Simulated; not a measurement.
# Cd3Se2S: a closer look at a trial structure

Aim: for this structure of Cd3Se2S, compute bands, density of states and charges and see how the gap depends on the functional.

Program: an electronic-structure code. Level of theory: DFT PBE, scalar-relativistic, plane waves, PAW, unless a step names another level. These are calculated values, not measurements.

1 further run of the same task is left out (set aside as unsound or not needed).

### Step 1. The starting structure

The structure is tetragonal, space group I-4m2 (No. 119). The conventional cell has a = 4.319 Å, b = 4.319 Å, c = 18.300 Å, α = 90.00°, β = 90.00°, γ = 90.00°. Around Cd (site symmetry 2mm) lie 2 S at 2.59 Å and 2 Se at 2.67 Å. Around Cd (site symmetry -4m2) lie 4 Se at 2.67 Å. Around Se (site symmetry 2mm) lie 4 Cd at 2.67 Å. S (site symmetry -4m2) is surrounded by 4 Cd at 2.59 Å.

Coordinates:

```
CELL_PARAMETERS angstrom
-2.15942 2.15942 9.14979
2.15942 -2.15942 9.14979
2.15942 2.15942 -9.14979
ATOMIC_POSITIONS crystal
Cd 0.67216 0.67216 0.00000
Cd 0.32784 0.32784 0.00000
Cd 0.00000 0.00000 0.00000
Se 0.41386 0.91386 0.50000
Se 0.08614 0.58614 0.50000
S 0.75000 0.25000 0.50000
```

It is the end of an earlier relaxation with the same method, from a generated guess; it needn't be the stable form of this composition. At a tolerance of 0.02 Å it has space group I-4m2 (No. 119); it has 28.44 Å³/atom, an uncorrected energy of -0.64 eV/atom over the elements.

### Step 2. Static run: bands, density of states and charges

input.yaml reads:

```yaml
crystal:
  lattice:
    - [-2.1594172807, 2.1594172807, 9.1497872498]
    - [2.1594172807, -2.1594172807, 9.1497872498]
    - [2.1594172807, 2.1594172807, -9.1497872498]
  atoms:
    - { symbol: Cd, position: [0.6721625973, 0.6721625973, 0.0] }
    - { symbol: Cd, position: [0.3278374027, 0.3278374027, 0.0] }
    - { symbol: Cd, position: [0.0, 0.0, 0.0] }
    - { symbol: Se, position: [0.4138598077, 0.9138598077, 0.5] }
    - { symbol: Se, position: [0.0861401923, 0.5861401923, 0.5] }
    - { symbol: S, position: [0.75, 0.25, 0.5] }
basis:
  ecutwfc: 420
kpoints:
  mp_grid: { grid: [10, 10, 10] }
  band_path:
    path:
      - [[0.0, 0.0, 0.0], [0.0, 0.0, 0.5], [0.25, 0.25, 0.25], [0.0, 0.5, 0.0], [0.0, 0.0, 0.0], [0.5, 0.5, -0.5], [0.26392487, 0.73607513, -0.26392487]]
      - [[-0.26392487, 0.26392487, 0.26392487], [0.0, 0.0, 0.0]]
      - [[0.0, 0.0, 0.5], [-0.02784974, 0.02784974, 0.5]]
      - [[0.5, 0.5, -0.02784974], [0.5, 0.5, -0.5]]
    npoints: 14
hamiltonian:
  xc: pbe
scf:
  occupations: { method: gaussian, width: 0.02 }
  n_extra_bands: 15
output:
  forces: true
  stress: true
  eigenvalues: true
  populations: true
  dos: { projected: true, de: 0.02, nscf_kmesh: { grid: [15, 15, 15] } }
  bader: true
  write_density: true
  write_potential: true
  elf: true
  volumetric_format: npy
```

On the command line:

```sh
dft run input.yaml --threads 1 --pin off --max-ram 2560MiB --backend cpu --events-out ev --progress --plain --runs-dir out
```

The program printed:

```text
Warning: RAYON_NUM_THREADS=1 ignored (pool sized by the plan → 1); use --threads N
basis.fft_grid_basis auto: the FFT boxes are laid along the combinations [[1, -1, 0], [0, 1, 0], [1, 0, 1]] of the cell's own vectors, 6.108, 9.646 and 4.319 Å long. The dense box has 45×72×30 points. Along the cell's own vectors, as sized, it would have 72×72×72, 3.84 times as many. Of the 8 symmetry operations that the crystal satisfies within crystal.symmetry.tolerance (time reversal apart; of a slab, those that keep its plane) the dense box along the cell's own vectors carries 8, and the one as laid loses 7 of those. basis.fft_grid_basis: typed keeps the cell's own vectors: state it where this run's energies or levels are differenced outside the engine with another run's, or held beside a run that keeps those vectors. Those combinations have planes normal to reciprocal vector 3, as the cell's own vectors have. Each planar average written beside output.write_density, output.write_potential has a row for each plane of the box: 30. The volumetric files lie along those combinations, not along the cell's own vectors: a cube or XSF file states them, and fields.json those of NumPy files.
scf.n_extra_bands = 15 over 49 filled bands (N_el = 98.0): the run solves 64 bands
Engine: dft, x86_64-unknown-linux-gnu
Pseudopotentials: kind: paw
Pseudopotential: Cd, paw, valence charge 20, recommended cutoff 420 eV (normal), Cd.paw
Pseudopotential: Se, paw, valence charge 16, recommended cutoff 420 eV (normal), Se.paw
Pseudopotential: S, paw, valence charge 6, recommended cutoff 420 eV (normal), S.paw
Functional definition: PBE
  parameter kappa = 0.804
  parameter beta = 0.06672455060314922
  exchange = pbe_x(kappa = kappa, mu = beta*pi^2/3)
  correlation = pbe_c(beta = beta)
Crystal: 6 atoms, lattice volume = 170.665 Å³
Basis set: ecut = 420 eV, 3351 PW (Γ), FFT grids on a1−a2, a2, a1+a3, exchange–correlation on 90×144×60 points (8 copies of the dense FFT grid, shifted against one another)
Bands: 64, of which v1, the nominal top of the filled ones, is band 49 counted from 1 (48 counted from 0)
Symmetry: 8 space group operations
Space group: I-4m2 (ITA 119), of the structure as read, at distance tolerance 5.5e-5 Å
k-points: 102 of 1000 (time reversal used)
Non-local potential: Cd, projectors of the file, l = 0: 3, l = 1: 2, l = 2: 2, l = 3: 1
Non-local potential: Se, projectors of the file, l = 0: 2, l = 1: 2, l = 2: 3, l = 3: 1
Non-local potential: S, projectors of the file, l = 0: 2, l = 1: 2, l = 2: 2
PAW form: soft (Blöchl's): semilocal exchange-correlation on the pseudo side does not see the compensation charge
PAW one-centre angular grid: Cd, 590 points (default); XC on 64 Gauss nodes
PAW one-centre angular grid: Se, 590 points (default); XC on 64 Gauss nodes
PAW one-centre angular grid: S, 110 points (default); XC on 64 Gauss nodes
Initial density: superposition of atomic densities (neutral atoms: chi_scale 0, normalization atom), corrected by the library's trained network
Initial wavefunctions: pseudopotential atomic-orbital guess
Functional: x = pbe(κ = 0.804, μ = 0.2195149727645171), c = pbe(β = 0.06672455060314922)
SCF iter   1: F=—  HF=-36607.392081 eV  |F-HF|=—  |Δ(HF+E_count)|=         —  Δρ=9.76e-4  dr2=3.78e-3  ethr=1.77e-3  ⟨swp⟩=6.0  Hψ=24328  notcnv=0  defer=148
preconditioner: auto → Resta (q_TF=auto, 2.487 Å⁻¹)  ε∞=3.7  [insulator: Δε(μ)=0.612 eV  Ē_g=12.750 eV  σ=0.020 eV  W_gap=1.00  n_scr=50 (ndim 8)  ℏωp=20.9 eV  f_vac=0.197  D(μ)=0.00/eV (n_scr^D=0)  ε∞_Penn≈3.7]
SCF iter   2: F=—  HF=-36607.393197 eV  |F-HF|=—  |Δ(HF+E_count)|=   1.12e-3  Δρ=5.15e-4  dr2=8.88e-4  ethr=3.86e-6  ⟨swp⟩=2.0  Hψ=10863  notcnv=0  defer=953
SCF iter   3: F=—  HF=-36607.393225 eV  |F-HF|=—  |Δ(HF+E_count)|=   2.72e-5  Δρ=1.90e-4  dr2=7.32e-5  ethr=9.06e-7  ⟨swp⟩=2.0  Hψ=9754  notcnv=0  defer=953
SCF iter   4: F=—  HF=-36607.393283 eV  |F-HF|=—  |Δ(HF+E_count)|=   5.88e-5  Δρ=9.65e-5  dr2=1.99e-5  ethr=7.47e-8  ⟨swp⟩=2.0  Hψ=8318  notcnv=0  defer=953
SCF iter   5: F=—  HF=-36607.393319 eV  |F-HF|=—  |Δ(HF+E_count)|=   3.51e-5  Δρ=3.71e-5  dr2=3.37e-6  ethr=2.03e-8  ⟨swp⟩=2.0  Hψ=8318  notcnv=0  defer=953
SCF iter   6: F=—  HF=-36607.393320 eV  |F-HF|=—  |Δ(HF+E_count)|=   1.20e-6  Δρ=1.03e-5  dr2=1.73e-7  ethr=3.43e-9  ⟨swp⟩=2.0  Hψ=8330  notcnv=0  defer=953
SCF iter   7: F=-36607.393320 eV  HF=-36607.393320 eV  |F-HF|=2.61e-8  |Δ(HF+E_count)|=   3.24e-7  Δρ=3.92e-6  dr2=3.44e-8  ethr=1.02e-10  ⟨swp⟩=13.8  Hψ=47463  notcnv=0
SCF 1 converged in 7 iterations: F = -36607.393320 eV  dr2 = 3.44e-8
  Residual-converged pass: ⟨swp⟩=1.0  Hψ=6937  notcnv=0  max |occ|·‖R‖ = 7.0e-9 eV (tolerance 1.0e-8 eV)  dr2=3.44e-8  dr2_onsite=1.03e-8  max |Δocc| = 7.0e-119
NSCF: frozen V_eff on 130 k-points
NSCF: frozen V_eff on 288 k-points
SCF converged after 7 iterations
Free energy (F): -36607.393320 eV
Harris-Foulkes:  -36607.393320 eV  (|F-HF|=2.61e-8)
Internal energy: -36607.393320 eV  (E = F + TS)
E sigma→0 (E₀):  -36607.393320 eV
Fermi energy:    6.927541 eV
--- Per-component energies (eV) ---
  E_band       = -2346.006363
  E_kinetic    = 1856.334308
  E_local      = -17304.779970  (includes V_loc(G=0)·N_el)
  E_nonlocal   = -1062.159006
  E_hartree    = 8150.092383
  E_xc         = -834.422944
  E_vxc        = -946.828785  (∫ρ·V_xc dr)
  E_paw        = -16673.633048  (= ΣΔE_a)
  E_vpaw       = -1188.767968  (= ΣTr[D̂ρ^β])
  E_aug_tail   = -0.001149  (compensation charges beyond the density's cutoff)
  E_ewald      = -10738.823893
  E_smearing   = -0.000000  (= −TS)
  E_closure    = 0.000000  (closes the sum)
  Σ components = -36607.393320   (vs F -36607.393320, Δ=0.00e0)
--- Forces (eV/Å), atoms counted from 1 ---
  atom   1  Cd     0.00000000     0.00000000    -0.00217333
  atom   2  Cd     0.00000000     0.00000000     0.00217333
  atom   3  Cd     0.00000000     0.00000000     0.00000000
  atom   4  Se    -0.00000000    -0.00000000     0.00172361
  atom   5  Se    -0.00000000     0.00000000    -0.00172361
  atom   6  S     -0.00000000     0.00000000    -0.00000000
  max |Σ_I F_I| component: 1.04e-17 eV/Å
--- Stress (GPa, compression-positive) ---
       -0.001353       0.000000      -0.000000
        0.000000      -0.001353       0.000000
       -0.000000       0.000000       0.015547
  P = ⅓ Tr σ = 0.0043 GPa (0.043 kbar)
--- Band table (eV; the first three rows and the last of 102) ---
  k-point 0: bands = ["-94.8550", "-94.8498", "-94.8498", "-55.9290", "-55.9290", "-55.9264", "-55.9264", "-55.9235", "-55.9233", "-55.9182", "-55.9068", "-55.9068", "-39.8696", "-39.8696", "-39.8685", "-39.8685", "-39.8684", "-39.8684", "-39.8622", "-39.8621", "-39.8594", "-39.8593", "-5.6466", "-5.3332", "-5.2672", "-1.1182", "-1.1182", "-1.1137", "-0.9423", "-0.9423", "-0.9397", "-0.9284", "-0.9284", "-0.9064", "-0.7698", "-0.7681", "-0.7323", "-0.7136", "-0.6935", "-0.6253", "3.4483", "3.5417", "5.0516", "5.0516", "5.4362", "5.4362", "6.5719", "6.6122", "6.6122", "7.2424", "10.1625", "10.2235", "10.4932", "10.6915", "12.7227", "12.7227", "12.7260", "14.5929", "14.6019", "15.1535", "15.1535", "15.2281", "15.2281", "16.6139"]
  k-point 1: bands = ["-94.8550", "-94.8498", "-94.8498", "-55.9290", "-55.9290", "-55.9264", "-55.9264", "-55.9235", "-55.9233", "-55.9182", "-55.9068", "-55.9068", "-39.8696", "-39.8696", "-39.8685", "-39.8685", "-39.8684", "-39.8684", "-39.8622", "-39.8621", "-39.8594", "-39.8593", "-5.6032", "-5.3212", "-5.2566", "-1.0984", "-1.0927", "-1.0925", "-0.9699", "-0.9654", "-0.9573", "-0.9479", "-0.8776", "-0.8594", "-0.7746", "-0.7636", "-0.7361", "-0.7200", "-0.6404", "-0.5728", "3.3096", "3.4034", "4.8841", "5.0463", "5.2993", "5.4658", "5.7506", "6.3758", "6.4111", "8.1982", "10.4461", "10.4575", "10.9161", "11.0301", "12.2471", "12.9972", "13.0167", "13.6721", "13.7259", "15.1394", "15.1639", "15.6627", "15.7526", "16.3685"]
  k-point 2: bands = ["-94.8550", "-94.8498", "-94.8498", "-55.9291", "-55.9290", "-55.9264", "-55.9264", "-55.9234", "-55.9233", "-55.9182", "-55.9068", "-55.9068", "-39.8696", "-39.8696", "-39.8685", "-39.8685", "-39.8684", "-39.8684", "-39.8621", "-39.8621", "-39.8594", "-39.8594", "-5.4898", "-5.2902", "-5.2288", "-1.0448", "-1.0361", "-1.0196", "-0.9787", "-0.9752", "-0.9689", "-0.9615", "-0.8183", "-0.8051", "-0.7833", "-0.7527", "-0.7485", "-0.7402", "-0.5212", "-0.4548", "3.0491", "3.1232", "4.4995", "4.5940", "4.7617", "5.4479", "5.5423", "5.9137", "5.9474", "9.3499", "10.7315", "10.8117", "11.3991", "11.9107", "12.0463", "12.7523", "12.8888", "13.7833", "13.7972", "14.8709", "14.9182", "14.9963", "16.0730", "16.1012"]
  k-point 101: bands = ["-94.8550", "-94.8498", "-94.8498", "-55.9290", "-55.9290", "-55.9264", "-55.9264", "-55.9235", "-55.9233", "-55.9182", "-55.9068", "-55.9068", "-39.8696", "-39.8696", "-39.8685", "-39.8685", "-39.8684", "-39.8684", "-39.8622", "-39.8621", "-39.8594", "-39.8593", "-5.5493", "-5.5150", "-5.1841", "-1.0803", "-1.0803", "-1.0477", "-1.0400", "-1.0400", "-1.0313", "-0.9348", "-0.8674", "-0.8674", "-0.7922", "-0.7723", "-0.7583", "-0.7494", "-0.7063", "-0.4177", "2.7856", "4.8438", "4.8438", "4.9949", "5.0026", "5.9785", "5.9785", "6.2444", "6.2444", "8.9609", "9.0350", "9.9596", "10.4522", "11.6854", "11.6962", "13.3994", "13.3994", "13.5480", "13.5480", "15.2992", "15.3815", "15.5575", "16.6328", "16.6328"]
--- Löwdin populations: 6 sites ---
  site symbol       q [e]
     0     Cd     18.7670
     1     Cd     18.7670
     2     Cd     18.7845
     3     Se     17.0285
     4     Se     17.0285
     5      S      7.0612
  spilling = 0.005747 (of n_electrons = 98.000000)
--- Bader charges: 6 sites ---
  site symbol  charge [e]  shift [e]
     0     Cd      0.7885     0.0027
     1     Cd      0.7885     0.0027
     2     Cd      0.7242     0.0023
     3     Se     -0.7247     0.0023
     4     Se     -0.7247     0.0023
     5      S     -0.8519     0.0030
  estimated error of the sums over rays = 3.7e-4 e
```

Run time: 14 min. Hardware: 1 thread of Intel Xeon at 2.50GHz (Skylake/Cascade Lake), shared host; peak memory 1.9 GiB.

By site:

```
atom  Löwdin electrons  Bader charge (e)  Bader volume (Å³)
 Cd1             18.77             +0.79               23.0
 Cd2             18.77             +0.79               23.0
 Cd3             18.78             +0.72               23.7
 Se4             17.03             -0.72               35.0
 Se5             17.03             -0.72               35.0
  S6              7.06             -0.85               30.8
```

The Löwdin counts miss 0.56 of the 98 electrons, which the atomic orbitals do not span, so they are no charges.

bands.tsv at the labelled points (eV, zero at the valence-band top; the bands nearest the gap):

| point | band 46 | band 47 | band 48 | band 49 | band 50 | band 51 | band 52 | band 53 |
| --- | --- | --- | --- | --- | --- | --- | --- | --- |
| Γ | -1.18 | -0.04 | 0.00 | 0.00 | 0.63 | 3.55 | 3.61 | 3.88 |
| X | -1.95 | -1.91 | -1.70 | -1.67 | 3.32 | 3.86 | 4.44 | 4.49 |
| P | -1.86 | -1.82 | -1.77 | -1.70 | 3.53 | 3.77 | 4.05 | 4.10 |
| N | -1.06 | -0.71 | -0.55 | -0.54 | 2.48 | 3.35 | 3.43 | 5.81 |
| Γ | -1.18 | -0.04 | 0.00 | 0.00 | 0.63 | 3.55 | 3.61 | 3.88 |
| M | -0.63 | -0.63 | -0.37 | -0.37 | 2.35 | 2.42 | 3.35 | 3.84 |
| S | -0.92 | -0.89 | -0.58 | -0.50 | 2.64 | 2.76 | 3.82 | 5.77 |
| S0 | -0.92 | -0.89 | -0.58 | -0.50 | 2.64 | 2.76 | 3.82 | 5.77 |
| Γ | -1.18 | -0.04 | 0.00 | 0.00 | 0.63 | 3.55 | 3.61 | 3.88 |
| X | -1.95 | -1.91 | -1.70 | -1.67 | 3.32 | 3.86 | 4.44 | 4.49 |
| R | -1.94 | -1.86 | -1.71 | -1.67 | 3.35 | 3.88 | 4.45 | 4.49 |
| G | -1.94 | -1.86 | -1.71 | -1.67 | 3.35 | 3.88 | 4.45 | 4.49 |
| M | -0.63 | -0.63 | -0.37 | -0.37 | 2.35 | 2.42 | 3.35 | 3.84 |

Highest filled and lowest empty level along the path:

```
distance (1/Å)  highest filled (eV)  lowest empty (eV)
          0.00                 0.00               0.63
          0.29                -0.38               2.10
          0.59                -1.02               3.42
          0.88                -1.53               3.38
          1.05                -1.67               3.32
          1.10                -1.68               3.37
          1.15                -1.69               3.46
          1.20                -1.70               3.53
          1.41                -1.47               3.59
          1.62                -1.02               3.57
          1.82                -0.66               2.65
          2.03                -0.44               2.58
          2.25                -0.22               2.49
          2.46                -0.06               1.55
          2.68                 0.00               0.63
          2.77                -0.04               0.97
          2.87                -0.17               1.53
          2.97                -0.33               2.10
          3.12                -0.37               2.38
          3.31                -0.36               2.44
          3.51                -0.39               2.41
          3.71                -0.50               2.64
          3.87                -0.41               3.03
          4.09                -0.17               2.40
          4.31                -0.03               1.31
          4.47                -1.67               3.32
          4.49                -1.67               3.32
          4.51                -1.67               3.33
          4.52                -1.67               3.34
          4.60                -1.69               3.49
          4.88                -0.98               3.84
          5.16                -0.29               2.85
          5.43                -0.34               2.37
```

States per cell in windows of 1 eV, from dos.tsv and pdos.tsv (zero at the valence-band top):

| from | to | total | Cd 5s | Cd 4d | Se 4p | S 3p |
| --- | --- | --- | --- | --- | --- | --- |
| -7 | -6 | 1.26 | 0.01 | 1.15 | 0.00 | 0.00 |
| -6 | -5 | 0.00 | 0.00 | 0.00 | 0.00 | 0.00 |
| -5 | -4 | 0.19 | 0.05 | 0.00 | 0.07 | 0.06 |
| -4 | -3 | 4.60 | 1.42 | 0.13 | 1.83 | 1.04 |
| -3 | -2 | 2.46 | 0.23 | 0.11 | 1.11 | 0.86 |
| -2 | -1 | 6.65 | 0.13 | 0.27 | 3.83 | 2.12 |
| -1 | 0 | 4.10 | 0.03 | 0.20 | 2.92 | 0.81 |
| 0 | 1 | 0.01 | 0.00 | 0.00 | 0.00 | 0.00 |
| 1 | 2 | 0.14 | 0.08 | 0.00 | 0.03 | 0.01 |
| 2 | 3 | 1.14 | 0.61 | 0.00 | 0.20 | 0.10 |
| 3 | 4 | 3.50 | 1.46 | 0.01 | 0.55 | 0.26 |
| 4 | 5 | 2.91 | 0.85 | 0.01 | 0.41 | 0.19 |
| 5 | 6 | 3.71 | 0.21 | 0.00 | 0.17 | 0.07 |

Below -7 eV lie 79 or so more states.

Axes a, b and c in the maps are those of this run's conventional cell (a, b, c = 4.319, 4.319, 18.300 Å).

Density in a lattice plane of the grid's cell (edges 4.32 and 18.30 Å, at 0.000 of the third edge), which holds Cd and Se and S.

Ten even steps from '0' (0.01 e/Å³) to '9' (26.58 e/Å³):
```
000000
000000
000000
000000
000000
300000
500000
000000
000000
000000
000000
000900
500000
300000
000000
000000
000000
000900
000000
910001
```
Columns run along the first of these edges and rows up along the second, over one cell in 6 and 20 even steps from the bottom left corner. Atoms in the plane (fractional): Cd at (0.00, 0.67), Cd at (0.00, 0.33), Cd at (0.00, 0.00), Se at (0.50, 0.41), Se at (0.50, 0.09), S at (0.50, 0.75).

ELF in the same plane.

Ten even steps from ' ' (0.01) to '@' (0.92):
```
--::      ::
            
      ..    
  ::##@@##::
..==%%  %%==
**::##@@##::
##==......--
....      ..
            
    ::==::  
  ==%%##%%==
..==%%::%%==
##--++##++--
**--..  ..--
..          
            
  ..**##**..
  ++%%::%%++
--..%%##%%..
@@==::==::==
```
Columns run along the first of these edges and rows up along the second, over one cell in 6 and 20 even steps from the bottom left corner. Atoms in the plane (fractional): Cd at (0.00, 0.67), Cd at (0.00, 0.33), Cd at (0.00, 0.00), Se at (0.50, 0.41), Se at (0.50, 0.09), S at (0.50, 0.75).

Both are smooth fields of the valence electrons: close to the nuclei they are not physical.

Outside the cores ELF peaks at 0.89 in the shell around S, 0.8 Å from S; 0.82 in the shell around Se, 0.9 Å from Se.

(Continued in part 2 of 3.)
